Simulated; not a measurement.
# Dielectric response of ZnO (10-10) films, part 4 of 7

How well do thin wurtzite ZnO (10-10) films screen a perpendicular field?

Plane-wave DFT, PBE, built-in PAW (the session's first sound run).

So far, ionisation energy, upper face (eV): step 2 (relaxation, 12 atoms, units 3) 5.80; step 10 (relaxing the film, 16 atoms, units 4) 5.79; step 11 (single point on the relaxed film, 16 atoms, units 4) 5.79; step 15 (relaxation, 20 atoms, units 5) 5.79; step 16 (single point on the relaxed film, 20 atoms, units 5) 5.79.

### 18. Atoms held, 20 atoms, units 5, field -0.05 V/Å

Contents of input.yaml:

```yaml
crystal:
  lattice:
    - [3.25, 0.0, 0.0]
    - [0.0, 5.21, 0.0]
    - [0.0, 0.0, 30.1965244366]
  atoms:
    - { symbol: Zn, position: [0.0, 0.0342450076, 0.3046678851] }
    - { symbol: O, position: [0.0, 0.3845820193, 0.2928536287] }
    - { symbol: Zn, position: [0.5, 0.4964942536, 0.3215317503] }
    - { symbol: O, position: [0.5, 0.8775199474, 0.3264984096] }
    - { symbol: Zn, position: [0.5, -0.0015524759, 0.3909974583] }
    - { symbol: O, position: [0.5, 0.3787712484, 0.3875217646] }
    - { symbol: Zn, position: [0.0, 0.4918884969, 0.4196142652] }
    - { symbol: O, position: [0.0, 0.8765033611, 0.4217518487] }
    - { symbol: Zn, position: [0.0, -0.0058394714, 0.4848488267] }
    - { symbol: O, position: [0.0, 0.3773876257, 0.4830720957] }
    - { symbol: Zn, position: [0.5, 0.4941605288, 0.5151511739] }
    - { symbol: O, position: [0.5, 0.8773876255, 0.5169279048] }
    - { symbol: Zn, position: [0.5, -0.0081115044, 0.5803857353] }
    - { symbol: O, position: [0.5, 0.3765033595, 0.5782481514] }
    - { symbol: Zn, position: [0.0, 0.4984475222, 0.6090025419] }
    - { symbol: O, position: [0.0, 0.878771246, 0.6124782355] }
    - { symbol: Zn, position: [0.0, -0.0035057499, 0.6784682492] }
    - { symbol: O, position: [0.0, 0.3775199435, 0.6735015903] }
    - { symbol: Zn, position: [0.5, 0.5342450021, 0.695332115] }
    - { symbol: O, position: [0.5, 0.884582014, 0.7071463699] }
kpoints:
  mp_grid: { grid: [8, 6, 1] }
hamiltonian:
  xc: pbe
scf:
  occupations: { method: fixed }
  convergence: { dr2_threshold: 1.0e-10 }
efield:
  axis: 3
  dipole_correction: true
  ramp_position: 0.97
  ramp_width: 0.06
  amplitude: -0.05
output:
  write_potential: true
  write_density: true
  volumetric_format: npy
```

Run with:

```bash
$ dft run input.yaml --threads 16 --pin off --max-ram 32768MiB --backend cpu --events-out ev --progress --plain --runs-dir out
```

Numbers of over 12 decimals in the logs are rounded to 6 here.

Log:

```text
[...]
Crystal: 20 atoms, lattice volume = 511.303 Å³
Basis set: ecut = 420 eV, 10067 PW (Γ)
Bands: 110, of which v1, the nominal top of the filled ones, is band 90 counted from 1 (89 counted from 0)
Symmetry: 2 space group operations
k-points: 20 of 48 (time reversal used)
[...]
k-point 0: bands = [... 86 lower, -0.0077, 0.0622, 0.2932, 0.3991, 1.1793, 1.8651, 2.7688, 3.7450, ... 16 higher]
  k-point 1: bands = [... 86 lower, -0.0569, -0.0021, 0.2279, 0.3336, 1.6934, 2.2097, 2.9822, 3.8560, ... 16 higher]
  k-point 2: bands = [... 86 lower, -0.0850, 0.0080, 0.0714, 0.1769, 2.6188, 2.9793, 3.5522, 4.1904, ... 16 higher]
  k-point 19: bands = [... 86 lower, -1.0959, -1.0571, -0.7202, -0.6008, 5.3698, 5.4743, 5.9389, 5.9513, ... 16 higher]
[key lines of the parts left out:]
SCF converged after 16 iterations
Free energy (F): -38866.526454 eV
Fermi energy:    0.399146 eV
Dipole field:    D = -0.019235 V/Å  (p = -0.054350 e·Å, saw-weighted, corrected)
```

It took 22 s on 16 threads of Arm Neoverse V1, shared host; peak memory 4.3 GiB.

The dipole is -0.0543 e·Å, and the gap on the mesh 0.780 eV.

### 19. Response with the atoms held, 20 atoms, units 5

This step: plane-wave DFT, PBE, built-in PAW; response to a field along the normal, atoms held.

Local field over the applied field, running mean. From the potentials at -0.05 and 0.05 V/Å; running mean over 2.815 Å, taken twice. The local field over applied field by z:

| z (Å) | local field over applied field |
| --- | --- |
| 4 | 0.999 |
| 5 | 0.991 |
| 6 | 0.943 |
| 7 | 0.802 |
| 8 | 0.574 |
| 9 | 0.353 |
| 10 | 0.229 |
| 11 | 0.196 |
| 12 | 0.195 |
| 13 | 0.196 |
| 14 | 0.196 |
| 15 | 0.196 |
| 16 | 0.196 |
| 17 | 0.196 |
| 18 | 0.196 |
| 19 | 0.195 |
| 20 | 0.217 |
| 21 | 0.319 |
| 22 | 0.526 |
| 23 | 0.762 |
| 24 | 0.924 |
| 25 | 0.986 |
| 26 | 0.998 |

The induced dipole is that of a conductor 11.62 Å thick.

### 20. Relaxing in the field, 20 atoms, units 5, field 0.05 V/Å

This step: plane-wave DFT, PBE, built-in PAW.

The same pair of relaxations in the field for this thickness.

Edit input.yaml of step 18 so:

```diff
@@ -38,3 +38,6 @@
   ramp_width: 0.06
-  amplitude: -0.05
+  amplitude: 0.05
+relax:
+  f_tol: 0.0006
+  max_steps: 70
 output:
```

Log:

```text
[...]
Crystal: 20 atoms, lattice volume = 511.303 Å³
Basis set: ecut = 420 eV, 10067 PW (Γ), exchange–correlation on 48×72×432 points (8 copies of the dense FFT grid, shifted against one another)
Bands: 110, of which v1, the nominal top of the filled ones, is band 90 counted from 1 (89 counted from 0)
Symmetry: 2 space group operations
k-points: 20 of 48 (time reversal used)
[...]
- { symbol: Zn, position: [0.500000, -0.00831348, 0.580405] }
    - { symbol: O, position: [0.500000, 0.376305, 0.578231] }
    - { symbol: Zn, position: [0, 0.498133, 0.609057] }
    - { symbol: O, position: [0, 0.878466, 0.612427] }
    - { symbol: Zn, position: [0, -0.00396395, 0.678472] }
    - { symbol: O, position: [0, 0.377072, 0.673503] }
    - { symbol: Zn, position: [0.500000, 0.533552, 0.695434] }
    - { symbol: O, position: [0.500000, 0.884052, 0.707064] }
[key lines of the parts left out:]
SCF converged after 6 iterations
Free energy (F): -38866.525940 eV
Fermi energy:    0.369223 eV
Dipole field:    D = 0.022300 V/Å  (p = 0.063011 e·Å, saw-weighted, corrected)
```

Wall time 50 s (16 threads); peak memory 4.4 GiB; 13 min of CPU time.

Hardly anything moved in the relaxation; the energy changed by under 0.2 meV an atom.

The relaxation took 4 steps and lowered the energy by 2.2e-4 eV; the largest force on the free atoms ends at 2.6e-4 eV/Å.

The dipole is 0.0630 e·Å, and the gap on the mesh 0.811 eV.

### 21. Relaxing in the field, 20 atoms, units 5, field -0.05 V/Å

The opposite sign, again from the field-free geometry; the difference of the two cancels what relaxes without a field.

Edit input.yaml of step 20 so:

```diff
@@ -38,3 +38,3 @@
   ramp_width: 0.06
-  amplitude: 0.05
+  amplitude: -0.05
 relax:
```

Log:

```text
[...]
Crystal: 20 atoms, lattice volume = 511.303 Å³
Basis set: ecut = 420 eV, 10067 PW (Γ), exchange–correlation on 48×72×432 points (8 copies of the dense FFT grid, shifted against one another)
Bands: 110, of which v1, the nominal top of the filled ones, is band 90 counted from 1 (89 counted from 0)
Symmetry: 2 space group operations
k-points: 20 of 48 (time reversal used)
[...]
- { symbol: Zn, position: [0.500000, -0.00792981, 0.580374] }
    - { symbol: O, position: [0.500000, 0.376683, 0.578265] }
    - { symbol: Zn, position: [0, 0.498752, 0.608952] }
    - { symbol: O, position: [0, 0.879076, 0.612541] }
    - { symbol: Zn, position: [0, -0.00304463, 0.678477] }
    - { symbol: O, position: [0, 0.377966, 0.673503] }
    - { symbol: Zn, position: [0.500000, 0.534977, 0.695231] }
    - { symbol: O, position: [0.500000, 0.885130, 0.707247] }
[key lines of the parts left out:]
SCF converged after 6 iterations
Free energy (F): -38866.525940 eV
Fermi energy:    0.369222 eV
Dipole field:    D = -0.022300 V/Å  (p = -0.063011 e·Å, saw-weighted, corrected)
```

It took 50 s on 16 threads; peak memory 4.4 GiB.

No atom moved by 0.005 Å in the relaxation.

The relaxation took 4 steps and lowered the energy by 2.2e-4 eV; the largest force on the free atoms ends at 2.6e-4 eV/Å.

The dipole is -0.0630 e·Å, and the gap on the mesh 0.811 eV.

### 22. Response with the atoms relaxed, 20 atoms, units 5

This step: plane-wave DFT, PBE, built-in PAW; response to a field along the normal, atoms relaxed.

Local field over the applied field, running mean. From the potentials at -0.05 and 0.05 V/Å; running mean over 2.815 Å, taken twice. The local field over applied field by z:

z (Å), local field over applied field and a bar:
```
        4      0.999 ##############################
        5      0.991 ##############################
        6      0.936 ############################
        7      0.768 #######################
        8      0.469 #############
        9      0.198 ####
       10      0.083 
       11      0.076 
       12      0.098 #
       13      0.096 #
       14      0.091 #
       15      0.095 #
       16      0.091 #
       17      0.095 #
       18      0.104 #
       19      0.074 
       20      0.085 
       21      0.148 ##
       22      0.417 ###########
       23      0.709 #####################
       24      0.920 ###########################
       25      0.986 ##############################
       26      0.999 ##############################
```

The induced dipole is that of a conductor 13.47 Å thick.

### 23. Relaxation, 24 atoms, units 6

This step: plane-wave DFT, PBE, built-in PAW.

System of this step: ZnO (10-10), 6 units. The cell holds 24 atoms: 12 Zn and 12 O. Its edges and angles: a = 3.250 Å, b = 5.210 Å, c = 33.011 Å, α = 90.0°, β = 90.0°, γ = 90.0°. It derives from ZnO (wurtzite ZnO). Vacuum lies along c.

The next thickness, treated alike, so that differences show the interior and the faces cancel.

Contents of input.yaml:

```yaml
crystal:
  lattice:
    - [3.25, 0.0, 0.0]
    - [0.0, 5.21, 0.0]
    - [0.0, 0.0, 33.0111069989]
  atoms:
    - { symbol: Zn, position: [0.0, 0.0, 0.2726355102] }
    - { symbol: O, position: [0.0, 0.382, 0.2726355102] }
    - { symbol: Zn, position: [0.5, 0.5, 0.3010560715] }
    - { symbol: O, position: [0.5, 0.882, 0.3010560715] }
    - { symbol: Zn, position: [0.5, 0.0, 0.3578971939] }
    - { symbol: O, position: [0.5, 0.382, 0.3578971939] }
    - { symbol: Zn, position: [0.0, 0.5, 0.3863177551] }
    - { symbol: O, position: [0.0, 0.882, 0.3863177551] }
    - { symbol: Zn, position: [0.0, 0.0, 0.4431588776] }
    - { symbol: O, position: [0.0, 0.382, 0.4431588776] }
    - { symbol: Zn, position: [0.5, 0.5, 0.4715794388] }
    - { symbol: O, position: [0.5, 0.882, 0.4715794388] }
    - { symbol: Zn, position: [0.5, 0.0, 0.5284205612] }
    - { symbol: O, position: [0.5, 0.382, 0.5284205612] }
    - { symbol: Zn, position: [0.0, 0.5, 0.5568411224] }
    - { symbol: O, position: [0.0, 0.882, 0.5568411224] }
    - { symbol: Zn, position: [0.0, 0.0, 0.6136822449] }
    - { symbol: O, position: [0.0, 0.382, 0.6136822449] }
    - { symbol: Zn, position: [0.5, 0.5, 0.6421028061] }
    - { symbol: O, position: [0.5, 0.882, 0.6421028061] }
    - { symbol: Zn, position: [0.5, 0.0, 0.6989439285] }
    - { symbol: O, position: [0.5, 0.382, 0.6989439285] }
    - { symbol: Zn, position: [0.0, 0.5, 0.7273644898] }
    - { symbol: O, position: [0.0, 0.882, 0.7273644898] }
kpoints:
  mp_grid: { grid: [8, 6, 1] }
hamiltonian:
  xc: pbe
scf:
  occupations: { method: fixed }
  convergence: { dr2_threshold: 1.0e-09 }
efield:
  axis: 3
  dipole_correction: true
  ramp_position: 0.97
  ramp_width: 0.06
relax:
  f_tol: 0.003
  max_steps: 100
output:
  write_potential: true
  write_density: true
  volumetric_format: npy
```

Log:

```text
[...]
Crystal: 24 atoms, lattice volume = 558.961 Å³
Basis set: ecut = 420 eV, 10977 PW (Γ), exchange–correlation on 48×72×450 points (8 copies of the dense FFT grid, shifted against one another)
Bands: 132, of which v1, the nominal top of the filled ones, is band 108 counted from 1 (107 counted from 0)
Symmetry: 2 space group operations
[...]
- { symbol: Zn, position: [0.0, -0.00733729, 0.616986] }
    - { symbol: O, position: [0.0, 0.377403, 0.615257] }
    - { symbol: Zn, position: [0.5, 0.499431, 0.643384] }
    - { symbol: O, position: [0.5, 0.879789, 0.646407] }
    - { symbol: Zn, position: [0.5, -0.00274403, 0.706774] }
    - { symbol: O, position: [0.5, 0.378366, 0.702350] }
    - { symbol: Zn, position: [0.0, 0.535041, 0.722324] }
    - { symbol: O, position: [0.0, 0.885494, 0.733033] }
[key lines of the parts left out:]
SCF converged after 7 iterations
Free energy (F): -46640.206766 eV
Fermi energy:    0.953977 eV
Dipole field:    D = 0.000000 V/Å  (p = 0.000000 e·Å, saw-weighted, corrected)
Work function:   Φ+ = 5.7895 eV   Φ− = 5.7896 eV
```

It took 2.3 min on 16 threads; peak memory 5.6 GiB; 35 min of CPU time.

Step by step:

| step | energy less that of the first step (eV) | largest force component (eV/Å) |
| --- | --- | --- |
| 1 | 0.0000 | 1.3674 |
| 2 | -0.4065 | 0.8754 |
| 3 | -0.6290 | 0.4544 |
| 4 | -0.6075 | 0.4578 |
| 5 | -0.6605 | 0.0545 |
| 6 | -0.6615 | 0.0098 |
| 7 | -0.6615 | 0.0059 |
| 8 | -0.6615 | 0.0011 |

Relaxation step 4 was tried and not accepted.

The run keeps the 2 symmetry operations that it works with, so distortions that break them were not tested.

The atoms that moved most (Å):

| atom | dx | dy | dz | length |
| --- | --- | --- | --- | --- |
| Zn3 | 0.000 | -0.014 | -0.258 | 0.259 |
| Zn21 | 0.000 | -0.014 | 0.258 | 0.259 |
| Zn23 | 0.000 | 0.183 | -0.166 | 0.247 |
| Zn1 | 0.000 | 0.183 | 0.166 | 0.247 |
| O2 | 0.000 | 0.018 | -0.187 | 0.188 |
| O24 | 0.000 | 0.018 | 0.187 | 0.188 |
| O6 | 0.000 | -0.012 | -0.142 | 0.143 |
| O20 | 0.000 | -0.012 | 0.142 | 0.143 |

The relaxation took 8 steps and lowered the energy by 0.66 eV; the largest force on the free atoms ends at 0.0011 eV/Å.

The gap is 0.78 eV, with the valence edge 5.79 eV and the conduction edge 5.01 eV under the upper vacuum level.

### 24. Single point on the relaxed film, 24 atoms, units 6

The next thickness, treated alike, so that differences show the interior and the faces cancel.

Contents of input.yaml:

```yaml
crystal:
  lattice:
    - [3.25, 0.0, 0.0]
    - [0.0, 5.21, 0.0]
    - [0.0, 0.0, 33.0111069989]
  atoms:
    - { symbol: Zn, position: [0.0, 0.0350412236, 0.2776758423] }
    - { symbol: O, position: [0.0, 0.3854935216, 0.2669674852] }
    - { symbol: Zn, position: [0.5, 0.4972559612, 0.2932261814] }
    - { symbol: O, position: [0.5, 0.8783658237, 0.2976498355] }
    - { symbol: Zn, position: [0.5, -0.0005688209, 0.3566160804] }
    - { symbol: O, position: [0.5, 0.3797888186, 0.3535925851] }
    - { symbol: Zn, position: [0.0, 0.4926627053, 0.3830143584] }
    - { symbol: O, position: [0.0, 0.8774032684, 0.3847434596] }
    - { symbol: Zn, position: [0.0, -0.0045571176, 0.4423581862] }
    - { symbol: O, position: [0.0, 0.3785625011, 0.4410622849] }
    - { symbol: Zn, position: [0.5, 0.4944036382, 0.4706756683] }
    - { symbol: O, position: [0.5, 0.8781484616, 0.4717197593] }
    - { symbol: Zn, position: [0.5, -0.0055963615, 0.5293243321] }
    - { symbol: O, position: [0.5, 0.3781484617, 0.5282802413] }
    - { symbol: Zn, position: [0.0, 0.4954428836, 0.5576418142] }
    - { symbol: O, position: [0.0, 0.878562502, 0.5589377156] }
    - { symbol: Zn, position: [0.0, -0.0073372915, 0.6169856419] }
    - { symbol: O, position: [0.0, 0.3774032706, 0.6152565408] }
    - { symbol: Zn, position: [0.5, 0.4994311832, 0.6433839195] }
    - { symbol: O, position: [0.5, 0.8797888213, 0.6464074145] }
    - { symbol: Zn, position: [0.5, -0.0027440346, 0.7067738181] }
    - { symbol: O, position: [0.5, 0.3783658277, 0.702350164] }
    - { symbol: Zn, position: [0.0, 0.5350412272, 0.7223241574] }
    - { symbol: O, position: [0.0, 0.8854935255, 0.733032514] }
kpoints:
  mp_grid: { grid: [8, 6, 1] }
hamiltonian:
  xc: pbe
scf:
  occupations: { method: fixed }
  convergence: { dr2_threshold: 1.0e-09 }
efield:
  axis: 3
  dipole_correction: true
  ramp_position: 0.97
  ramp_width: 0.06
output:
  eigenvalues: true
  write_potential: true
  write_density: true
  volumetric_format: npy
```

Log:

```text
[...]
Crystal: 24 atoms, lattice volume = 558.961 Å³
Basis set: ecut = 420 eV, 10977 PW (Γ)
Bands: 132, of which v1, the nominal top of the filled ones, is band 108 counted from 1 (107 counted from 0)
Symmetry: 2 space group operations
k-points: 20 of 48 (time reversal used)
[...]
k-point 1: bands = [... 104 lower, 0.5746, 0.5864, 0.8822, 0.8897, 2.2650, 2.6749, 3.2936, 4.0270, ... 20 higher]
  k-point 2: bands = [... 104 lower, 0.5673, 0.5709, 0.7252, 0.7352, 3.2060, 3.4863, 3.9427, 4.4916, ... 20 higher]
  k-point 19: bands = [... 104 lower, -0.4816, -0.4816, -0.0541, -0.0541, 6.0248, 6.0248, 6.5216, 6.5216, ... 20 higher]
[key lines of the parts left out:]
SCF converged after 11 iterations
Free energy (F): -46640.207643 eV
Fermi energy:    0.954072 eV
Dipole field:    D = -0.000000 V/Å  (p = -0.000001 e·Å, saw-weighted, corrected)
Work function:   Φ+ = 5.7894 eV   Φ− = 5.7894 eV
```

Elapsed: 27 s, on 16 threads; peak memory 5.5 GiB.

The gap is 0.78 eV, with the valence edge 5.79 eV and the conduction edge 5.01 eV under the upper vacuum level.

### 25. Atoms held, 24 atoms, units 6, field 0.05 V/Å

Edit input.yaml of step 24 so:

```diff
@@ -36,3 +36,3 @@
   occupations: { method: fixed }
-  convergence: { dr2_threshold: 1.0e-09 }
+  convergence: { dr2_threshold: 1.0e-10 }
 efield:
@@ -42,4 +42,4 @@
   ramp_width: 0.06
+  amplitude: 0.05
 output:
-  eigenvalues: true
   write_potential: true
```

Log:

```text
[...]
Crystal: 24 atoms, lattice volume = 558.961 Å³
Basis set: ecut = 420 eV, 10977 PW (Γ)
Bands: 132, of which v1, the nominal top of the filled ones, is band 108 counted from 1 (107 counted from 0)
Symmetry: 2 space group operations
k-points: 20 of 48 (time reversal used)
[...]
k-point 0: bands = [... 104 lower, 0.6355, 0.6850, 0.8853, 1.0175, 1.7276, 2.2980, 3.0386, 3.8660, ... 20 higher]
  k-point 1: bands = [... 104 lower, 0.5775, 0.6214, 0.8207, 0.9520, 2.2603, 2.6764, 3.2940, 4.0268, ... 20 higher]
  k-point 2: bands = [... 104 lower, 0.5112, 0.6292, 0.6655, 0.7959, 3.1987, 3.4890, 3.9435, 4.4914, ... 20 higher]
  k-point 19: bands = [... 104 lower, -0.4715, -0.4356, -0.1278, 0.0193, 5.9577, 6.0899, 6.5078, 6.5263, ... 20 higher]
[key lines of the parts left out:]
SCF converged after 16 iterations
Free energy (F): -46640.209274 eV
Fermi energy:    1.017494 eV
Dipole field:    D = 0.021116 V/Å  (p = 0.065228 e·Å, saw-weighted, corrected)
```

It took 32 s on 16 threads; peak memory 5.5 GiB; 8.4 min of CPU time.

The dipole is 0.0652 e·Å, and the gap on the mesh 0.710 eV.

### 26. Atoms held, 24 atoms, units 6, field -0.05 V/Å

Edit input.yaml of step 25 so:

```diff
@@ -42,3 +42,3 @@
   ramp_width: 0.06
-  amplitude: 0.05
+  amplitude: -0.05
 output:
```

Log:

```text
[...]
Crystal: 24 atoms, lattice volume = 558.961 Å³
Basis set: ecut = 420 eV, 10977 PW (Γ)
Bands: 132, of which v1, the nominal top of the filled ones, is band 108 counted from 1 (107 counted from 0)
Symmetry: 2 space group operations
k-points: 20 of 48 (time reversal used)
[...]
k-point 0: bands = [... 104 lower, 0.6355, 0.6850, 0.8853, 1.0175, 1.7276, 2.2980, 3.0386, 3.8660, ... 20 higher]
  k-point 1: bands = [... 104 lower, 0.5775, 0.6214, 0.8207, 0.9520, 2.2603, 2.6764, 3.2940, 4.0268, ... 20 higher]
  k-point 2: bands = [... 104 lower, 0.5112, 0.6292, 0.6655, 0.7959, 3.1987, 3.4890, 3.9435, 4.4914, ... 20 higher]
  k-point 19: bands = [... 104 lower, -0.4715, -0.4356, -0.1278, 0.0193, 5.9577, 6.0899, 6.5078, 6.5263, ... 20 higher]
[key lines of the parts left out:]
SCF converged after 16 iterations
Free energy (F): -46640.209274 eV
Fermi energy:    1.017494 eV
Dipole field:    D = -0.021116 V/Å  (p = -0.065228 e·Å, saw-weighted, corrected)
```

Run time: 32 s. Hardware: 16 threads; peak memory 5.5 GiB.

The dipole is -0.0652 e·Å, and the gap on the mesh 0.710 eV.

### 27. Response with the atoms held, 24 atoms, units 6

This step: plane-wave DFT, PBE, built-in PAW; response to a field along the normal, atoms held.

Local field over the applied field, running mean. From the potentials at -0.05 and 0.05 V/Å; running mean over 2.815 Å, taken twice. Table of local field over applied field by z:

z (Å), local field over applied field and a bar from the least value:
```
        4      0.999 ##############################
        5      0.990 ##############################
        6      0.940 ############################
        7      0.795 ######################
        8      0.566 ##############
        9      0.347 ######
       10      0.226 #
       11      0.195 
       12      0.195 
       13      0.195 
       14      0.195 
       15      0.195 
       16      0.195 
       17      0.195 
       18      0.195 
       19      0.195 
       20      0.195 
       21      0.195 
       22      0.195 
       23      0.226 #
       24      0.345 ######
       25      0.563 ##############
       26      0.793 ######################
       27      0.939 ############################
       28      0.990 ##############################
```

The induced dipole is that of a conductor 13.94 Å thick.

(Continued in part 5 of 7.)

[Logs are printed without paths, hosts, clocks, repeated set-up lines and the standing remarks that a program may print on its own settings, such as how far it seeks lower states.]

[Hosts, paths, dates, database ids (printed as entryN), source tags and the programs' standing remarks are cut or masked in the printed files.]

[Maps of the electrostatic potential energy from the program leave out the sawtooth potential of an applied field or a dipole correction, so their vacuum need not be flat; planar profiles and work functions include it.]
